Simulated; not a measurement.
# Lattice dynamics of CdSe (F-43m)

Aim: the vibrations of CdSe (F-43m), their spectra, and whether the structure is stable.

Main program and level: unnamed code; DFT PBE, scalar-relativistic, plane waves, PAW; PAW set soft_1.

### Step 1. Starting point

It takes space group F-43m (No. 216, cubic). Conventional cell: a = 6.141 Å, b = 6.141 Å, c = 6.141 Å, α = 90.00°, β = 90.00°, γ = 90.00°. Cd has 4 Se at 2.66 Å nearest. Nearest to Se lie 4 Cd at 2.66 Å. Farther neighbours and most contacts between anions are not listed.

### Step 2. Bringing the structure to rest

Harmonic phonons are second derivatives at a point where the forces vanish, and they are wanted at zero stress, so atoms and cell are relaxed first.

File input.yaml:

```yaml
crystal:
  lattice:
    - [0.0, 3.0702711986, 3.0702711986]
    - [3.0702711986, 0.0, 3.0702711986]
    - [3.0702711986, 3.0702711986, 0.0]
  atoms:
    - { symbol: Cd, position: [0.0, 0.0, 0.0] }
    - { symbol: Se, position: [0.75, 0.75, 0.75] }
kpoints:
  mp_grid: { grid: [10, 10, 10] }
hamiltonian:
  xc: pbe
  pseudopotentials: { kind: paw, paw: { folder: soft_1 } }
scf:
  occupations: { method: gaussian, width: 0.02 }
output:
  forces: true
  stress: true
  eigenvalues: true
relax:
  adjacent_minimum: "off"
  f_tol: 0.005
  max_steps: 80
  cell: { stress_tol: 0.05 }
```

Run with:

```console
$ dft run input.yaml --threads 4 --pin off --max-ram 10240MiB --backend cpu --events-out ev --progress --plain --runs-dir out
```

Numbers of over 12 decimals in the logs are rounded to 6 here.

The log of the run:

```text
Engine: dft, x86_64-unknown-linux-gnu
Pseudopotentials: kind: paw
Pseudopotential: Cd, paw, valence charge 20, recommended cutoff 420 eV (normal), soft_1/Cd.paw
Pseudopotential: Se, paw, valence charge 16, recommended cutoff 420 eV (normal), soft_1/Se.paw
Functional definition: PBE
  parameter kappa = 0.804
  parameter beta = 0.066725
  exchange = pbe_x(kappa = kappa, mu = beta*pi^2/3)
  correlation = pbe_c(beta = beta)
Crystal: 2 atoms, lattice volume = 57.884 Å³
Basis set: ecut = 420 eV, 1139 PW (Γ), exchange–correlation on 60×60×60 points (8 copies of the dense FFT grid, shifted against one another)
Bands: 22, of which v1, the nominal top of the filled ones, is band 18 counted from 1 (17 counted from 0)
Symmetry: 24 space group operations
Space group: F-43m (ITA 216), of the structure as read, at distance tolerance 3.9e-5 Å
k-points: 47 of 1000 (time reversal used)
Non-local potential: Cd, projectors of the file, l = 0: 3, l = 1: 2, l = 2: 2, l = 3: 1
Non-local potential: Se, projectors of the file, l = 0: 2, l = 1: 2, l = 2: 3, l = 3: 1
PAW form: soft (Blöchl's): semilocal exchange-correlation on the pseudo side does not see the compensation charge
PAW one-centre angular grid: Cd, 590 points (default); XC on 64 Gauss nodes
PAW one-centre angular grid: Se, 590 points (default); XC on 64 Gauss nodes
Initial density: superposition of atomic densities (chi_scale 0.1, normalization cell, long waves kept (reshape's long-wave potential 0.00 eV rms))
Initial wavefunctions: pseudopotential atomic-orbital guess
Functional: x = pbe(κ = 0.804, μ = 0.219515), c = pbe(β = 0.066725)
SCF iter   1: F=—  HF=-13725.424675 eV  |F-HF|=—  |Δ(HF+E_count)|=         —  Δρ=5.04e-2  dr2=1.48e0  ethr=3.10e-3  ⟨swp⟩=5.8  Hψ=4479  notcnv=0
preconditioner: auto → none  [insulator: Δε(μ)=0.186 eV  Ē_g=12.780 eV  σ=0.020 eV  W_gap=1.00  n_scr=14 (ndim 8)  ℏωp=20.7 eV  f_vac=0.183  D(μ)=0.00/eV (n_scr^D=0)  ε∞_Penn≈3.6]
SCF iter   2: F=—  HF=-13724.944677 eV  |F-HF|=—  |Δ(HF+E_count)|=   4.80e-1  Δρ=2.05e-2  dr2=2.07e-1  ethr=3.10e-3  ⟨swp⟩=4.0  Hψ=2632  notcnv=0
SCF iter   3: F=—  HF=-13724.877779 eV  |F-HF|=—  |Δ(HF+E_count)|=   6.69e-2  Δρ=9.24e-3  dr2=2.72e-2  ethr=5.75e-4  ⟨swp⟩=2.6  Hψ=1822  notcnv=0
SCF iter   4: F=—  HF=-13724.872329 eV  |F-HF|=—  |Δ(HF+E_count)|=   5.45e-3  Δρ=8.28e-4  dr2=1.78e-4  ethr=7.55e-5  ⟨swp⟩=2.4  Hψ=1938  notcnv=0
SCF iter   5: F=—  HF=-13724.872460 eV  |F-HF|=—  |Δ(HF+E_count)|=   1.31e-4  Δρ=1.47e-4  dr2=4.95e-6  ethr=4.95e-7  ⟨swp⟩=2.0  Hψ=1879  notcnv=0
SCF iter   6: F=—  HF=-13724.872459 eV  |F-HF|=—  |Δ(HF+E_count)|=   9.12e-7  Δρ=3.36e-5  dr2=6.09e-7  ethr=1.38e-8  ⟨swp⟩=2.0  Hψ=1880  notcnv=0
SCF iter   7: F=-13724.872459 eV  HF=-13724.872459 eV  |F-HF|=3.23e-8  |Δ(HF+E_count)|=   2.75e-7  Δρ=7.15e-6  dr2=2.86e-8  ethr=2.78e-10  ⟨swp⟩=5.2  Hψ=4899  notcnv=0
SCF 1 converged in 7 iterations: F = -13724.872459 eV  dr2 = 2.86e-8
  greatest PAW one-centre occupation: 1.000 electrons in one spin orbital (limit 2), on the Cd atom at site 0 (counted from 0), in its partial waves of l = 0
relax step   1: F+E_penalty+E_count = -13724.87245876 eV  Δ(F+E_penalty+E_count) = +0.000e0 eV  max|allowed force component| = 7.864e-17 eV/Å  Δτ_max = 0.0000 Å  P = +1.291 GPa  Ω = 57.884 Å³  (7 SCF iters, dr2 threshold 1.00e-7 eV, accepted)
Crystal: 2 atoms, lattice volume = 59.904 Å³
Basis set: ecut = 420 eV, 1211 PW (Γ), exchange–correlation on 60×60×60 points (8 copies of the dense FFT grid, shifted against one another)
Initial density: handed on by an earlier stage of this run
Initial wavefunctions: those handed on with the density
iter 1 solved again at ethr=2.45e-6 eV; its pass at ethr=3.10e-3 eV (dr2=8.80e-4 eV) is discarded
SCF iter   1: F=—  HF=-13724.878214 eV  |F-HF|=—  |Δ(HF+E_count)|=         —  Δρ=1.00e-3  dr2=8.53e-4  ethr=2.45e-6  ⟨swp⟩=2.0  Hψ=6296  notcnv=0
preconditioner: auto → none  [insulator: Δε(μ)=0.494 eV  Ē_g=11.865 eV  σ=0.020 eV  W_gap=1.00  n_scr=14 (ndim 8)  ℏωp=20.4 eV  f_vac=0.221  D(μ)=0.00/eV (n_scr^D=0)  ε∞_Penn≈3.9]
SCF iter   2: F=—  HF=-13724.878003 eV  |F-HF|=—  |Δ(HF+E_count)|=   2.11e-4  Δρ=5.86e-4  dr2=1.58e-4  ethr=2.37e-6  ⟨swp⟩=2.0  Hψ=1621  notcnv=0
SCF iter   3: F=—  HF=-13724.877977 eV  |F-HF|=—  |Δ(HF+E_count)|=   2.61e-5  Δρ=2.00e-4  dr2=2.44e-5  ethr=4.39e-7  ⟨swp⟩=2.9  Hψ=1840  notcnv=0
SCF iter   4: F=—  HF=-13724.877978 eV  |F-HF|=—  |Δ(HF+E_count)|=   1.18e-6  Δρ=3.42e-5  dr2=4.62e-7  ethr=6.77e-8  ⟨swp⟩=2.0  Hψ=1457  notcnv=0
SCF iter   5: F=-13724.877979 eV  HF=-13724.877979 eV  |F-HF|=3.24e-8  |Δ(HF+E_count)|=   4.13e-7  Δρ=9.66e-6  dr2=4.13e-8  ethr=5.56e-10  ⟨swp⟩=5.6  Hψ=4666  notcnv=0
SCF 2 converged in 5 iterations: F = -13724.877979 eV  dr2 = 4.13e-8
relax step   2: F+E_penalty+E_count = -13724.87797857 eV  Δ(F+E_penalty+E_count) = -5.520e-3 eV  max|allowed force component| = 9.180e-18 eV/Å  Δτ_max = 0.0000 Å  P = -0.317 GPa  Ω = 59.904 Å³  energy of the carried Pulay correction = -2.907e-4 eV  (5 SCF iters, dr2 threshold 2.00e-7 eV, accepted)
Crystal: 2 atoms, lattice volume = 59.495 Å³
iter 1 solved again at ethr=2.16e-7 eV; its pass at ethr=3.10e-3 eV (dr2=7.77e-5 eV) is discarded
SCF iter   1: F=—  HF=-13724.878475 eV  |F-HF|=—  |Δ(HF+E_count)|=         —  Δρ=2.02e-4  dr2=3.45e-5  ethr=2.16e-7  ⟨swp⟩=2.9  Hψ=5451  notcnv=0
preconditioner: auto → none  [insulator: Δε(μ)=0.490 eV  Ē_g=11.908 eV  σ=0.020 eV  W_gap=1.00  n_scr=14 (ndim 8)  ℏωp=20.4 eV  f_vac=0.216  D(μ)=0.00/eV (n_scr^D=0)  ε∞_Penn≈3.9]
SCF iter   2: F=—  HF=-13724.878465 eV  |F-HF|=—  |Δ(HF+E_count)|=   9.23e-6  Δρ=1.17e-4  dr2=6.09e-6  ethr=9.59e-8  ⟨swp⟩=2.0  Hψ=1446  notcnv=0
SCF iter   3: F=—  HF=-13724.878464 eV  |F-HF|=—  |Δ(HF+E_count)|=   1.13e-6  Δρ=4.04e-5  dr2=9.28e-7  ethr=1.69e-8  ⟨swp⟩=2.9  Hψ=1850  notcnv=0
SCF iter   4: F=-13724.878464 eV  HF=-13724.878464 eV  |F-HF|=2.63e-9  |Δ(HF+E_count)|=   5.13e-8  Δρ=1.44e-5  dr2=8.06e-8  ethr=5.56e-10  ⟨swp⟩=5.0  Hψ=4612  notcnv=0
SCF 3 converged in 4 iterations: F = -13724.878464 eV  dr2 = 8.06e-8
relax step   3: F+E_penalty+E_count = -13724.87846410 eV  Δ(F+E_penalty+E_count) = -4.855e-4 eV  max|allowed force component| = 4.850e-17 eV/Å  Δτ_max = 0.0000 Å  P = -0.016 GPa  Ω = 59.495 Å³  energy of the carried Pulay correction = -2.331e-4 eV  (4 SCF iters, dr2 threshold 2.00e-7 eV, accepted)
Initial wavefunctions: pseudopotential atomic-orbital guess (no wavefunctions were taken with the density)
iter 1 solved again at ethr=1.12e-7 eV; its pass at ethr=3.10e-3 eV (dr2=4.02e-5 eV) is discarded
SCF iter   1: F=—  HF=-13724.873761 eV  |F-HF|=—  |Δ(HF+E_count)|=         —  Δρ=4.20e-4  dr2=4.21e-6  ethr=1.12e-7  ⟨swp⟩=3.0  Hψ=7544  notcnv=0
preconditioner: auto → none  [insulator: Δε(μ)=0.497 eV  Ē_g=11.908 eV  σ=0.020 eV  W_gap=1.00  n_scr=14 (ndim 8)  ℏωp=20.4 eV  f_vac=0.217  D(μ)=0.00/eV (n_scr^D=0)  ε∞_Penn≈3.9]
SCF iter   2: F=—  HF=-13724.877426 eV  |F-HF|=—  |Δ(HF+E_count)|=   3.66e-3  Δρ=2.10e-4  dr2=1.10e-6  ethr=1.17e-8  ⟨swp⟩=2.1  Hψ=1599  notcnv=0
SCF iter   3: F=—  HF=-13724.878414 eV  |F-HF|=—  |Δ(HF+E_count)|=   9.88e-4  Δρ=9.85e-5  dr2=1.86e-7  ethr=3.05e-9  ⟨swp⟩=2.1  Hψ=1513  notcnv=0
SCF iter   4: F=—  HF=-13724.878680 eV  |F-HF|=—  |Δ(HF+E_count)|=   2.65e-4  Δρ=2.17e-5  dr2=2.89e-8  ethr=5.15e-10  ⟨swp⟩=2.2  Hψ=1533  notcnv=0
SCF iter   5: F=—  HF=-13724.878691 eV  |F-HF|=—  |Δ(HF+E_count)|=   1.19e-5  Δρ=4.99e-6  dr2=5.35e-9  ethr=8.03e-11  ⟨swp⟩=2.1  Hψ=1863  notcnv=0
SCF iter   6: F=—  HF=-13724.878692 eV  |F-HF|=—  |Δ(HF+E_count)|=   4.48e-7  Δρ=5.26e-7  dr2=1.44e-10  ethr=1.49e-11  ⟨swp⟩=2.0  Hψ=1828  notcnv=0
SCF iter   7: F=-13724.878692 eV  HF=-13724.878692 eV  |F-HF|=1.66e-10  |Δ(HF+E_count)|=   1.89e-9  Δρ=1.38e-7  dr2=1.70e-11  ethr=1.00e-12  ⟨swp⟩=6.0  Hψ=4683  notcnv=0
SCF 4 converged in 7 iterations: F = -13724.878692 eV  dr2 = 1.70e-11
relax step   4: F+E_penalty+E_count = -13724.87869193 eV  Δ(F+E_penalty+E_count) = -2.278e-4 eV  max|allowed force component| = 3.686e-17 eV/Å  Δτ_max = 0.0000 Å  P = -0.018 GPa  Ω = 59.495 Å³  stress off target by 1.76e-2 GPa  SCF on the basis re-selected at this cell (its energy is not comparable with the rows above)  (7 SCF iters)
basis re-selected at this cell: Δ(F+E_penalty+E_count) = -2.278e-4 eV, ΔP = -0.002 GPa vs the last step (what re-selecting the basis moved, of the pressure what is left beyond the Pulay correction that the steps carried, after the strain that the cell walked since its last selection, with what the two solves' SCF thresholds leave and, on support functions, any second-order correction that the steps lacked; it is no m [...]
SCF converged after 7 iterations
Free energy (F): -13724.878692 eV
Harris-Foulkes:  -13724.878692 eV  (|F-HF|=1.66e-10)
Internal energy: -13724.878692 eV  (E = F + TS)
E sigma→0 (E₀):  -13724.878692 eV
Fermi energy:    6.768784 eV
--- Per-component energies (eV) ---
  E_band       = -919.889098
  E_kinetic    = 550.547908
  E_local      = -6754.807744  (includes V_loc(G=0)·N_el)
  E_nonlocal   = -234.122446
  E_hartree    = 3275.164054
  E_xc         = -241.456692
  E_vxc        = -286.141843  (∫ρ·V_xc dr)
  E_paw        = -6229.507219  (= ΣΔE_a)
  E_vpaw       = -745.693184  (= ΣTr[D̂ρ^β])
  E_aug_tail   = -0.000089  (compensation charges beyond the density's cutoff)
  E_ewald      = -4090.696464
  E_smearing   = -0.000000  (= −TS)
  E_closure    = 0.000000  (closes the sum)
  Σ components = -13724.878692   (vs F -13724.878692, Δ=0.00e0)
--- Forces (eV/Å), atoms counted from 1 ---
  atom   1  Cd     0.00000000     0.00000000     0.00000000
  atom   2  Se     0.00000000    -0.00000000    -0.00000000
  max |Σ_I F_I| component: 6.51e-17 eV/Å
--- Stress (GPa, compression-positive) ---
       -0.017595      -0.000000      -0.000000
       -0.000000      -0.017595       0.000000
       -0.000000       0.000000      -0.017595
  P = ⅓ Tr σ = -0.0176 GPa (-0.176 kbar)
--- Band table (eV; the first three rows and the last of 47) ---
  k-point 0: bands = [... 14 lower, -0.9154, 6.5218, 6.5218, 6.5218, 7.0149, 12.4591, 12.4591, 12.4591]
  k-point 1: bands = [... 14 lower, -0.9160, 5.6299, 6.4482, 6.4482, 7.7980, 12.2818, 12.5849, 12.5849]
  k-point 2: bands = [... 14 lower, -0.9155, 4.5267, 6.2672, 6.2672, 8.5114, 12.2179, 12.8458, 12.8458]
  k-point 46: bands = [... 14 lower, -0.5108, 2.7857, 4.5282, 4.5721, 11.1800, 11.3345, 13.3800, 14.2645]
--- Relaxed structure (3 steps of the walk, 3 accepted, 1 SCFs on fresh bases) ---
  F+E_penalty+E_count = -13724.87869193 eV   max|allowed force component| = 3.686e-17 eV/Å   (the final SCF, on the basis selected at the relaxed cell)
  cell:  # Å, volume = 59.4946 Å³
    - [0, 3.098484, 3.098484]
    - [3.098484, 0, 3.098484]
    - [3.098484, 3.098484, 0]
  atoms:
    - { symbol: Cd, position: [0, 0, 0] }
    - { symbol: Se, position: [0.75, 0.75, 0.75] }
```

It took 6 s on 4 threads of AMD EPYC 7R13 (Zen 3), shared host; peak memory 0.49 GiB; 21 s of CPU time.

The steps of the relaxation:

| step | energy less that of the first step (eV) | largest force component (eV/Å) | pressure (GPa) | volume (Å³) |
| --- | --- | --- | --- | --- |
| 1 | 0.0000 | 0.0000 | 1.29 | 57.88 |
| 2 | -0.0055 | 0.0000 | -0.32 | 59.90 |
| 3 | -0.0060 | 0.0000 | -0.02 | 59.49 |
| 4* | -0.0062 | 0.0000 | -0.02 | 59.49 |

Relaxation steps marked * repeat the geometry before them on a plane-wave basis chosen anew for their cell, so energy and pressure can jump there.

The run keeps the 24 symmetry operations that it works with, so distortions that break them were not tested.

| conventional cell, symmetrised | before | after | change |
| --- | --- | --- | --- |
| a (Å) | 6.141 | 6.197 | +0.9 % |
| b (Å) | 6.141 | 6.197 | +0.9 % |
| c (Å) | 6.141 | 6.197 | +0.9 % |
| volume (Å³/atom) | 28.94 | 29.75 | +2.8 % |

Final coordinates:

```cif
data_structure
_symmetry_space_group_name_H-M 'P 1'
_symmetry_Int_Tables_number 1
_cell_length_a 4.3819
_cell_length_b 4.3819
_cell_length_c 4.3819
_cell_angle_alpha 60.000
_cell_angle_beta 60.000
_cell_angle_gamma 60.000
_cell_volume 59.49
loop_
_atom_site_label
_atom_site_type_symbol
_atom_site_fract_x
_atom_site_fract_y
_atom_site_fract_z
_atom_site_occupancy
Cd1 Cd 0.00000 0.00000 0.00000 1
Se2 Se 0.75000 0.75000 0.75000 1
```

This step gave:

```
pressure           : -0.01759 GPa
gap on the k-mesh  : 0.4932 eV
volume per atom    : 29.75 Å³
direct gap on mesh : 0.4932 eV
```

In this step the volume went from 28.94 to 29.75 Å³/atom.

### Step 3. Relaxing to small forces for the phonons, k-mesh 12×12×12

Phonons need a cell at rest on their own settings, so the relaxation is repeated with tight tolerances on forces and stress on the k mesh and occupations of the first response run.

File input.yaml:

```yaml
crystal:
  lattice:
    - [0.0, 3.0984842802, 3.0984842802]
    - [3.0984842802, 0.0, 3.0984842802]
    - [3.0984842802, 3.0984842802, 0.0]
  atoms:
    - { symbol: Cd, position: [0.0, 0.0, 0.0] }
    - { symbol: Se, position: [0.75, 0.75, 0.75] }
kpoints:
  mp_grid: { grid: [12, 12, 12] }
hamiltonian:
  xc: pbe
  pseudopotentials: { kind: paw, paw: { folder: soft_1 } }
scf:
  occupations: { method: fixed }
output:
  forces: true
  stress: true
  eigenvalues: true
  write_density: true
  write_potential: true
  elf: true
  volumetric_format: npy
relax:
  adjacent_minimum: "off"
  f_tol: 0.001
  max_steps: 60
  cell: { stress_tol: 0.01 }
```

The log of the run:

```text
[...]
Crystal: 2 atoms, lattice volume = 59.495 Å³
Basis set: ecut = 420 eV, 1211 PW (Γ), exchange–correlation on 60×60×60 points (8 copies of the dense FFT grid, shifted against one another)
Bands: 22, of which v1, the nominal top of the filled ones, is band 18 counted from 1 (17 counted from 0)
Symmetry: 24 space group operations
[...]
k-points: 72 of 1728 (time reversal used)
[...]
k-point 71: bands = [... 14 lower, -0.4955, 2.8011, 4.4990, 4.5494, 11.3210, 11.7469, 12.8938, 14.1280]
--- Relaxed structure (2 steps of the walk, 2 accepted, 1 SCFs on fresh bases) ---
[...]
cell:  # Å, volume = 59.4651 Å³
    - [0, 3.097971, 3.097971]
    - [3.097971, 0, 3.097971]
    - [3.097971, 3.097971, 0]
  atoms:
    - { symbol: Cd, position: [0, 0, 0] }
    - { symbol: Se, position: [0.750000, 0.750000, 0.750000] }
[key lines of the parts left out:]
SCF converged after 4 iterations
Free energy (F): -13724.878844 eV
Fermi energy:    6.528164 eV
P = ⅓ Tr σ = 0.0052 GPa (0.052 kbar)
```

Elapsed: 6.8 s, on 4 threads; peak memory 0.53 GiB; 25 s of CPU time.

Little changed from the start: no atom moved by 0.005 Å and no cell edge by 0.1 %.

Numbers from this step:

```yaml
pressure: 0.005172 GPa
gap_on_the_k_mesh: 0.4943 eV
volume_per_atom: 29.73 Å³
direct_gap_on_mesh: 0.4943 eV
```

Electrostatic potential energy in the ac plane of a cell with a along [110], b along [-110] and c along [001] of the cube at fractional y = 0.000, with atoms of Cd and Se within 0.2 Å of it. With pseudopotentials it is smooth inside the atoms' cores, unlike the true potential.

Ten even steps from '_' (-22 eV) to '@' (12 eV), each cell a mean:
```
____::##@@@@@@@@@@##::______..++%%@@@@@@@@%%++..__
__::++%%@@@@@@@@@@%%++::__..--##%%@@@@@@@@%%##--..
++**%%@@@@@@@@@@@@@@%%**++++##%%@@@@@@@@@@@@%%##++
%%%%@@@@@@@@@@@@@@@@@@%%%%%%@@@@@@@@@@@@@@@@@@@@%%
@@@@@@@@@@@@@@@@@@@@@@@@@@@@@@@@@@@@@@@@@@@@@@@@@@
@@@@@@@@@@@@@@@@@@@@@@@@@@@@@@@@@@@@@@@@@@@@@@@@@@
@@@@@@@@@@@@@@@@@@@@@@@@@@@@@@@@@@@@@@@@@@@@@@@@@@
@@@@@@@@@@@@@@@@@@@@@@@@@@@@@@@@@@@@@@@@@@@@@@@@@@
@@@@@@@@@@@@@@@@@@@@@@@@@@@@@@@@@@@@@@@@@@@@@@@@@@
@@@@@@@@%%######%%@@@@@@@@@@@@@@@@%%####%%@@@@@@@@
@@@@@@%%**------**%%@@@@@@@@@@@@##==----==##@@@@@@
@@@@@@##--++%%++--##@@@@@@@@@@%%++==####--++%%@@@@
@@@@@@**--%%@@%%--**@@@@@@@@@@%%==++@@@@++==%%@@@@
##%%%%##--**%%**--##%%%%####%%%%++==####==++%%%%##
::==**##++------**##**==::--++####==----==####++--
__..==##%%######%%##--..____::**%%%%####%%%%**::__
____::##%%@@@@@@%%##::________==%%@@@@@@@@%%==____
```
Columns run along a (8.8 Å; values clipped at the 3rd and 97th percentile), rows up along c (6.2 Å), edges of the conventional cell, whose origin can differ from the input's. Atoms in or near the plane, at fractional coordinates: Cd at (0.50, 0.00), Cd at (0.00, 0.00), Se at (0.75, 0.25), Se at (0.25, 0.25).

Valence density in the ac plane of a cell with a along [110], b along [-110] and c along [001] of the cube at fractional y = 0.000, with atoms of Cd and Se within 0.2 Å of it. It is the smooth field of the valence electrons, not physical close to the nuclei.

Ten steps, logarithmic in the rise over the least value, from '_' (0 e/Å³) to '@' (48 e/Å³), each cell a mean:
```
##**--______________--**####==..____________..++##
++==..______________..==++==::..____________..::==
....__________________......____________________..
__________________________________________________
__________________________________________________
__________________________________________________
__________________________________________________
__________________________________________________
__________________________________________________
__________......____________________....__________
________..::::::..______________....::::....______
______..::++##++::..____________..--####--..______
______..--##@@##--..__________..::++@@@@++::..____
______..::++##++::..__________....==####--....____
--::......::::::......::----......::::::::......--
**++::..............::++****--................==**
%%**--..__________..--**%%##++::____________::++##
```
Columns run along a (8.8 Å), rows up along c (6.2 Å), edges of the conventional cell, whose origin can differ from the input's. Atoms in or near the plane, at fractional coordinates: Cd at (0.50, 0.00), Cd at (0.00, 0.00), Se at (0.75, 0.25), Se at (0.25, 0.25).

ELF in the ac plane of a cell with a along [110], b along [-110] and c along [001] of the cube at fractional y = 0.000, with atoms of Cd and Se within 0.2 Å of it. It is the smooth field of the valence electrons, not physical close to the nuclei.

Ten even steps from '0' (0.01) to '9' (0.89), each cell a mean:
```
8532122212358742112211247
4321100011234432100001234
2211000001122221100001122
1110000000111111000000111
0000000000000000000000000
0000000000000000000000000
0000000000000000000000000
0000112110000000012210000
0002455542000001345543100
0024788874200013678876310
0147888887410025788887520
0258854687520137874478731
1258731388521137861268731
1148864687411126874478621
3225888885223323788887323
6422688862246532478874235
9632356532369842246542248
```
Columns run along a (8.8 Å), rows up along c (6.2 Å), edges of the conventional cell, whose origin can differ from the input's. Atoms in or near the plane, at fractional coordinates: Cd at (0.50, 0.00), Cd at (0.00, 0.00), Se at (0.75, 0.25), Se at (0.25, 0.25).

The forces vanish by symmetry and the pressure is 0.005 GPa, within the tolerances set. The cell now holds 29.73 Å³/atom.

(Continued in part 2 of 2.)

[Logs are printed without paths, hosts, clocks, repeated set-up lines and the standing remarks that a program may print on its own settings, such as how far it seeks lower states.]

[Hosts, paths, dates, database ids (printed as entryN), source tags and the programs' standing remarks are cut or masked in the printed files.]
